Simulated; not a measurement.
**CaCu5-type ThCo5: a workflow**

**The experiment.** The Crystallography Open Database holds a cell as deposited of hexagonal ThCo5 (space group P6/mmm), temperature not stated (1974): a, c = 4.999, 4.002 Å, 14.43 Å³/atom.

Method: PBE, scalar-relativistic; collinear spin; PAW, 420 eV, Γ-centred 8×8×8 mesh, 0.05 eV Gaussian smearing; PAW files: the program's generated set soft_2.

The start was a prototype's sites filled with these elements; the Crystallography Open Database holds the compound in this structure.

The start, 8 % over the database's volume:

```
Th Co
1.0
     5.18689    0.00000    0.00000
    -2.59344    4.49198    0.00000
     0.00000    0.00000    4.01420
Th Co
1 5
Direct
  0.00000 0.00000 0.00000
  0.33333 0.66667 0.00000
  0.66667 0.33333 0.00000
  0.50000 0.00000 0.50000
  0.50000 0.50000 0.50000
  0.00000 0.50000 0.50000
```

Starting moments (μB, in the order of the atoms): 0.0, 1.5, 1.5, 1.5, 1.5, 1.5.

The first steps of the search for zero pressure:

```csv
run,level,k-mesh,kind,V (Å³/atom),P (GPa),gap on the mesh (eV),largest moment (μB)
1,PBE,4×4×6,fixed cell,15.59,-12.1,metal,1.50
```

Q: At which volume does PBE reach zero pressure?

A: 14.17 Å³/atom, about 9.1 % under the start.

The steps that followed:

```csv
run,level,k-mesh,kind,V (Å³/atom),P (GPa),E − E(final) (meV/atom),gap on the mesh (eV),largest moment (μB)
2,PBE,4×4×6,"shape and atoms relaxed, volume fixed",15.59,-12.5,–,metal,1.54
3,PBE,4×4×6,"shape and atoms relaxed, volume fixed",14.81,-6.3,–,metal,1.51
4,PBE,4×4×6,"shape and atoms relaxed, volume fixed",14.20,-0.1,–,metal,1.49
5,PBE,8×8×8,"shape and atoms relaxed, volume fixed",14.20,-0.3,0.0,metal,1.46
6,PBE,8×8×8,"shape and atoms relaxed, volume fixed",14.14,0.3,0.0,metal,1.45
7,PBE,8×8×8,"shape and atoms relaxed, volume fixed",14.17,0.0,0.0,metal,1.46
```

The final structure (symmetry read at 0.01 Å). The structure is hexagonal, space group P6/mmm (No. 191). Conventional cell: a = 4.946 Å, b = 4.946 Å, c = 4.012 Å, α = 90.00°, β = 90.00°, γ = 120.00°. Th (site symmetry 6/mmm) has 18 Co at 2.86 to 3.18 Å as nearest neighbours. Co (site symmetry -6m2) is surrounded by 6 Co at 2.46 Å. Co (site symmetry mmm) has 8 Co at 2.46 to 2.47 Å as nearest neighbours. (Neighbours are counted to 15 % beyond the shortest distance.)

- Among 6 magnetic starts the lowest energy, to 0.5 meV/atom, came from: ferromagnetic; ferrimagnetic in the cell, signs ++---; ferrimagnetic in the cell, signs +++--; ferrimagnetic in the cell, signs +-++-; small parallel starting moments. The next state (no spin polarisation) lies 73.3 meV/atom higher.
- At the final geometry the gap, band path included, is zero (metallic) and the site spin moments are Th -0.19; Co 1.32, 1.46 μB.
- The equation of state gives B0 = 154 GPa.
- Against the elements' standard states, run alike and uncorrected, the formation energy is -0.14 eV/atom.
- The runs in the table took roughly 9 core-minutes.

**Comparison.** The computed cell (4.946, 4.012 Å, 14.17 Å³/atom) differs from the database's by −1.8 % in volume, about −0.6 % in length. The axes miss by −1.1 %, +0.3 %, so errors cancel in the volume. PBE more often overestimates volumes; a smaller cell is partly the thermal expansion and zero-point motion that the static lattice lacks, roughly 0.6 to 1.4 % in volume at 300 K (room temperature assumed) by Grüneisen's rule, γ·3k_BT/(B0·V0) with γ of 1 to 2.5, too little for this miss. Spin–orbit coupling, left out, also moves the volume of such heavy elements' compounds.

Scalar-relativistic only: spin–orbit splittings of the heavy atoms' levels are missing. The run wasn't fully tested for a lower electronic state. Site moments are of spin, integrated over atomic spheres.
